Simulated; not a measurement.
KBr built on the rocksalt prototype, relaxed with r2SCAN: the symmetry is Fm-3m (No. 225, cubic); a = 6.604 Å in the conventional setting, 36.01 Å³ an atom. Around K lie 6 Br at 3.30 Å; around Br lie 6 K at 3.30 Å. The primitive cell holds 2 atoms in 72.02 Å³. No magnetic order and no zero-point or thermal motion.

Computed values: Without spin-orbit coupling PBE's valence top is a threefold level at Γ and the gap is 4.430 eV; with it the level splits into four states above two, Δ₀ = 0.495 eV apart. HSE06 (4×4×4) gives a least gap of 5.60 eV, direct. In PBE's bands the lowest conduction level rises by 0.088 eV from Γ to the point 0.0951 1/Å along Γ–X; the direct gap at Γ is 4.43 eV. r2SCAN's ε∞ is 2.45.

Q: What is the density?

A: The cell holds 1 K, 1 Br: M = 1×39.098 + 1×79.904 = 119.00 u in V = 72.02 Å³. ρ = 1.66054 × M/V = 1.66054 × 119.00/72.02 = 2.744 g/cm³, for the static r2SCAN lattice.

Q: If the centre of gravity stays and the conduction band doesn't move, what gap follows with spin-orbit coupling?

A: The fourfold level rises by Δ₀/3 = 0.165 eV and the twofold one falls by 2Δ₀/3, so E_g ≈ 4.430 − 0.165 = 4.265 eV. The PBE+SOC run gives 4.269 eV, +0.004 eV from the estimate.

Q: At what wavelength does absorption set in by HSE06, excitons left aside?

A: λ = 1239.84 eV nm/E: 221 nm for the least gap. That lies in the ultraviolet, so by this gap the crystal is transparent to visible light.

Q: Estimate the electron mass at Γ from the rise of PBE's conduction level.

A: A parabola gives m*/mₑ = (ħ²/2mₑ) k²/ΔE = 3.810 × 0.0951²/0.088 = 0.392. The band flattens away from Γ; with E(1 + E/E_g) = ħ²k²/2m* the mass at the edge is 0.392/(1 + 0.088/4.43) = 0.384 (1/E_g is only a rough value for the bending). It is PBE's mass, and a gap that is too small makes it too light.

Q: What refractive index and reflectivity at normal incidence follow, below the gap and above the phonons?

A: n = √2.45 = 1.565; R = ((n − 1)/(n + 1))² = (0.565/2.565)² = 4.9 % a face.

Only the levels marked +SOC include spin-orbit coupling.

The meshes of the hybrids are coarse, so their gaps aren't converged to the digits shown.

Time and hardware: 6 timed runs behind this (inputs of 2 atoms) took 1.2 to 16 s of wall time each (median 4.5 s), on 2 threads (processor not recorded). Of these: PBE band structure, 1.2 s; PBE relaxation, 3.2 s; r2SCAN relaxation, 5.5 s; HSE06 single point, 16 s. Launch command: `dft run input.yaml --threads 2 --pin off --max-ram 2211MiB --backend cpu --events-out ev --progress --plain --runs-dir out`. This isn't a like-for-like benchmark. The program was a development build.
